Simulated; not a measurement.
PdCl2: stable or not

It was reached by relaxing an invented guess, and it needn't be the stable form of this composition.

Computed with an electronic-structure code, DFT PBE+D3(BJ), scalar-relativistic, plane waves, PAW. Plane waves to 420 eV, a 16×16×6 mesh through Γ for the 3-atom cell and 0.10 eV Gaussian smearing; no spin polarisation.

```xyz
3
Lattice="2.9700 0.0000 0.0000 0.0000 2.9700 0.0000 0.0000 0.0000 7.8050" Properties=species:S:1:pos:R:3 pbc="T T T"
Pd    0.0000    0.0000    0.0000
Cl    0.0000    0.0000    2.2130
Cl    0.0000    0.0000    5.5919
```

Formation energies are uncorrected and refer to the elements' standard structures at the same level (Cl₂ as a molecule).

**Question.** These tests were run: energy against the elements; phonons at Γ. What do they show?

**Answer.**

```csv
test,result
energy against the elements,−0.09 eV/atom
phonons at Γ,lowest optical mode 61 cm⁻¹
```

It fails none of these tests. Other phases of the system weren't compared here, so this isn't yet thermodynamic stability. Phonons away from Γ weren't computed.

The cell is a metal run without spin; a magnetic state may lie lower. The run for the phonons used a 16×16×6 k mesh and Fermi–Dirac smearing of 0.15 eV.

Wall time of the runs, where recorded: PBE+D3(BJ) single point (3 atoms), 11 s; PBE+D3(BJ) cell relaxation (2 runs, 3 atoms), 74 s to 1.7 min each; PBE+D3(BJ) phonon run, 3.5 min. They ran on one thread of Arm Neoverse V1. Each time covers all that its run computed. The hosts were shared, so the times are rough. The program was a development build.
